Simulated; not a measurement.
The elements of this relaxed trial crystal are hidden behind letters.

```
lattice vectors (Å)
   2.7908    0.0000    0.0000
  -1.3954    2.4169    0.0000
   0.0000    0.0000   21.2292
fractional positions
X 0.6667 0.3333 0.6919
X 0.6667 0.3333 0.8859
X 0.6667 0.3333 0.1141
X 0.6667 0.3333 0.3081
X 0.6667 0.3333 0.5000
X 0.3333 0.6667 0.0000
Z 0.3333 0.6667 0.5957
Z 0.3333 0.6667 0.7874
Z 0.3333 0.6667 0.2126
Z 0.3333 0.6667 0.4043
```

Theory: DFT PBE, scalar-relativistic, plane waves, PAW. Cutoff 420 eV, Γ-centred 18×18×2 mesh (10-atom cell), Gaussian smearing of 0.10 eV, no spin polarisation.

- Space group: P-6m2 (No. 187)
- Conventional cell: a = 2.791 Å, c = 21.229 Å
- Volume per atom: 14.32 Å³
- Density: 4.82 g/cm³
- Energy over the elements: −0.08 eV/atom
- Gap on the 18×18×2 mesh of the 10-atom cell: 0 eV (a metal)

Energies are uncorrected and count from the elements' standard states at the same level.

**Question.** X is a p-block element of period 3 and Z is a d-block element of period 4. Which elements are they?

**Answer.** X = Al, Z = Cu, so the formula is Al3Cu2. Density times volume gives a mean mass of 4.82 × 14.32/1.6605 = 41.6 u per atom, and this set has 41.6 u. Al on a site of symmetry 3m is surrounded by 6 Cu at 2.59–2.60 Å and 6 Al at 2.79 Å; Al on a second site of symmetry 3m is surrounded by 3 Cu at 2.64 Å and 9 Al at 2.79–2.91 Å; Cu on its first site has 6 Al at 2.59–2.60 Å and 6 Cu at 2.79 Å; 3 more sites not described. Other sets within the hints have nearly the same mass, so mass alone doesn't settle it; this one was computed.

A structure relaxed within its symmetry needn't be a true minimum.

Wall times with 10 atoms in the input, where recorded: PBE single point, 5.3 s; PBE cell relaxation (2 runs), 44 s to 6.6 min each. They ran on one thread of Arm Neoverse V2. Launch command: `dft run input.yaml --threads 1 --pin off --max-ram 2560MiB --backend cpu --events-out ev --progress --plain --runs-dir out`. This isn't a like-for-like benchmark. The hosts were shared, and the program was a development build.
